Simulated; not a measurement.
Here are 2 structures of LiLaO2, each relaxed with r2SCAN (a plane-wave code). Computed values alone, no measurements; non-magnetic cells, some hypothetical.

R-3m ordering on rocksalt (4 atoms):
```
CELL_PARAMETERS angstrom
1.81552 1.04819 5.03883
-1.81552 1.04819 5.03883
0.00000 -2.09638 5.03883
ATOMIC_POSITIONS crystal
Li 0.00000 0.00000 0.00000
La 0.50000 0.50000 0.50000
O 0.24764 0.24764 0.24764
O 0.75236 0.75236 0.75236
```

P4/mmm ordering on rocksalt (4 atoms):
```
CELL_PARAMETERS angstrom
3.55728 0.00000 0.00000
0.00000 3.55728 0.00000
0.00000 0.00000 4.59249
ATOMIC_POSITIONS crystal
Li 0.00000 0.00000 0.00000
O 0.00000 0.00000 0.50000
La 0.50000 0.50000 0.50000
O 0.50000 0.50000 0.00000
```

Task: Which is lowest in energy with r2SCAN, and by how much?

Result: Among these cells the lowest with r2SCAN is P4/mmm ordering on rocksalt (4 atoms), 25 meV an atom below the next, R-3m ordering on rocksalt (4 atoms). Other structures, not computed here, could lie lower.

Task: Does the order change among the functionals that relaxed these cells?

Result: Not for the lowest cell. PBEsol, LDA, PBE agree on the lowest cell. PBEsol: R-3m ordering on rocksalt (4 atoms) 13, P4/mmm ordering on rocksalt (4 atoms) 0 meV an atom. LDA: R-3m ordering on rocksalt (4 atoms) 11, P4/mmm ordering on rocksalt (4 atoms) 0 meV an atom.

Task: What gaps does HSE06 give on these cells?

Result: R-3m ordering on rocksalt (4 atoms): 5.38 i (L → F); P4/mmm ordering on rocksalt (4 atoms): 2.65 i (M → Γ) (eV; d direct, i indirect).

Task: What gaps does PBE give on these cells?

Result: R-3m ordering on rocksalt (4 atoms): 4.05 i (L → F); P4/mmm ordering on rocksalt (4 atoms): 1.41 i (M → Γ) (eV; d direct, i indirect).

Spin-orbit coupling is left out.

The meshes of the hybrids are coarse, so their gaps aren't converged to the digits shown.

Time and hardware: 18 timed runs behind this (inputs of 4 atoms) took 3.4 s to 4.3 min of wall time each (median 20 s), on 2 threads of Arm Neoverse V1 (where recorded). For example: PBE band structure (2 runs), 3.4 to 3.9 s each; r2SCAN single point (2 runs), 5.6 to 7.4 s each; PBEsol relaxation (2 runs), 8.6 to 20 s each; r2SCAN relaxation (2 runs), 17 to 21 s each; PBE relaxation (2 runs), 21 to 26 s each; HSE06 single point (2 runs), 77 s to 4.3 min each. Each time covers all that its run computed. Some hosts were shared, so the times are rough. The program was a development build.
